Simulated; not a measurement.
Molecular dynamics on a 2×2×1 supercell (16 atoms) of Cd2SO (ordering on zincblende), relaxed with r2SCAN. Forces come from PBEsol: constant energy and volume (NVE), velocities drawn at 1000 K, steps of 2 fs. Classical nuclei, no spin polarisation; a few dozen steps show the first response, not equilibrium. The structure comes from a prototype and may be hypothetical.

```yaml
crystal:
  lattice:
    - [7.8379408658, 0.0, 0.0]
    - [0.0, 7.8379408658, 0.0]
    - [0.0, 0.0, 5.2880413237]
  atoms:
    - { symbol: O, position: [0.0, 0.0, 0.0] }
    - { symbol: Cd, position: [0.0, 0.25, 0.7968472739] }
    - { symbol: S, position: [0.25, 0.25, 0.5] }
    - { symbol: Cd, position: [0.25, 0.0, 0.2031527261] }
    - { symbol: O, position: [0.0, 0.5, 0.0] }
    - { symbol: Cd, position: [0.0, 0.75, 0.7968472739] }
    - { symbol: S, position: [0.25, 0.75, 0.5] }
    - { symbol: Cd, position: [0.25, 0.5, 0.2031527261] }
    - { symbol: O, position: [0.5, 0.0, 0.0] }
    - { symbol: Cd, position: [0.5, 0.25, 0.7968472739] }
    - { symbol: S, position: [0.75, 0.25, 0.5] }
    - { symbol: Cd, position: [0.75, 0.0, 0.2031527261] }
    - { symbol: O, position: [0.5, 0.5, 0.0] }
    - { symbol: Cd, position: [0.5, 0.75, 0.7968472739] }
    - { symbol: S, position: [0.75, 0.75, 0.5] }
    - { symbol: Cd, position: [0.75, 0.5, 0.2031527261] }
kpoints:
  mp_grid: { grid: [2, 2, 4] }
hamiltonian:
  xc: pbesol
scf:
  occupations: { method: fermi_dirac, width: 0.086 }
md:
  ensemble: nve
  temperature: 1000
  timestep: 2.0
  n_steps: 40
  initial_velocities: maxwell_boltzmann
  seed: 1305
```

Run as `dft run input.yaml --threads 4 --pin off --max-ram 3686MiB --backend cpu --events-out ev --progress --plain --runs-dir out`. It took 3.8 min on 4 threads of Arm Neoverse V2 (shared host); peak host memory 1.4 GiB.

| step | t (fs) | T (K) | free energy F from step 0 (meV/atom) | kinetic energy (meV/atom) | largest force (eV/Å) |
| --- | --- | --- | --- | --- | --- |
| 0 | 0 | 1000 | 0.0 | 121.2 | 0.07 |
| 1 | 2 | 990 | 1.3 | 119.9 | 0.33 |
| 2 | 4 | 960 | 4.8 | 116.4 | 0.67 |
| 3 | 6 | 913 | 10.5 | 110.7 | 1.02 |
| 4 | 8 | 852 | 18.0 | 103.3 | 1.39 |
| 5 | 10 | 780 | 26.7 | 94.6 | 1.74 |
| 6 | 12 | 704 | 36.1 | 85.3 | 2.06 |
| 7 | 14 | 627 | 45.4 | 76.0 | 2.32 |
| 8 | 16 | 556 | 54.0 | 67.4 | 2.51 |
| 9 | 18 | 496 | 61.3 | 60.2 | 2.60 |
| 10 | 20 | 451 | 66.8 | 54.6 | 2.59 |
| 11 | 22 | 421 | 70.5 | 51.0 | 2.47 |
| 12 | 24 | 405 | 72.3 | 49.1 | 2.28 |
| 13 | 26 | 403 | 72.5 | 48.9 | 2.03 |
| 14 | 28 | 411 | 71.5 | 49.8 | 1.74 |
| 15 | 30 | 426 | 69.7 | 51.7 | 1.52 |
| 16 | 32 | 446 | 67.3 | 54.0 | 1.50 |
| 17 | 34 | 467 | 64.8 | 56.6 | 1.47 |
| 18 | 36 | 487 | 62.3 | 59.0 | 1.42 |
| 19 | 38 | 506 | 60.0 | 61.3 | 1.38 |
| 20 | 40 | 521 | 58.1 | 63.2 | 1.34 |
| 21 | 42 | 533 | 56.7 | 64.6 | 1.30 |
| 22 | 44 | 540 | 55.9 | 65.4 | 1.27 |
| 23 | 46 | 541 | 55.7 | 65.6 | 1.28 |
| 24 | 48 | 537 | 56.2 | 65.1 | 1.34 |
| 25 | 50 | 528 | 57.3 | 64.0 | 1.51 |
| 26 | 52 | 514 | 59.1 | 62.3 | 1.70 |
| 27 | 54 | 496 | 61.2 | 60.1 | 1.92 |
| 28 | 56 | 477 | 63.6 | 57.8 | 2.13 |
| 29 | 58 | 459 | 65.8 | 55.6 | 2.32 |
| 30 | 60 | 445 | 67.5 | 53.9 | 2.44 |
| 31 | 62 | 437 | 68.4 | 53.0 | 2.49 |
| 32 | 64 | 438 | 68.3 | 53.1 | 2.45 |
| 33 | 66 | 446 | 67.3 | 54.0 | 2.32 |
| 34 | 68 | 459 | 65.7 | 55.7 | 2.12 |
| 35 | 70 | 475 | 63.7 | 57.6 | 1.86 |
| 36 | 72 | 490 | 61.9 | 59.4 | 1.58 |
| 37 | 74 | 500 | 60.6 | 60.6 | 1.30 |
| 38 | 76 | 504 | 60.2 | 61.1 | 1.19 |
| 39 | 78 | 499 | 60.8 | 60.5 | 1.15 |
| 40 | 80 | 485 | 62.5 | 58.8 | 1.10 |

The temperature starts at 1000 K, is lowest at step 13 (403 K, 26 fs) and ends at 485 K. The atoms start on their lattice sites with kinetic energy alone, so much of it first passes into potential energy. The conserved energy stays within 0.27 meV an atom. By the last step the atoms have moved 0.22 Å in the root mean square, the drift of the whole cell taken out, 0.45 Å at most.

Positions (Å) and forces (eV/Å) at step 40:
```
O    0.132   0.078   0.124     0.182  -0.239  -0.350
Cd  -0.117   1.940   4.311     0.444  -0.310   0.182
S    1.754   2.044   2.662     0.916  -0.244  -0.322
Cd   2.045  -0.035   1.230     0.408   0.610  -0.181
O   -0.054   3.919  -0.087     0.252   0.390   0.053
Cd  -0.105   5.980   4.392     0.334   0.006  -0.678
S    1.866   5.811   2.560     0.250  -0.255   0.709
Cd   1.891   3.880   0.883     0.446  -0.005   0.429
O    4.374   0.024  -0.141    -0.915   0.435   0.428
Cd   3.912   1.930   3.946     0.037  -0.087   0.324
S    6.030   2.077   2.625    -0.907  -0.169  -0.558
Cd   6.124  -0.060   1.282    -0.608   0.613  -0.224
O    3.877   3.909  -0.103     0.040  -0.080  -0.030
Cd   3.860   5.969   4.283     0.063  -0.253  -0.552
S    5.912   5.852   2.670    -0.298  -0.786   0.147
Cd   5.866   3.865   0.872    -0.644   0.376   0.623
```
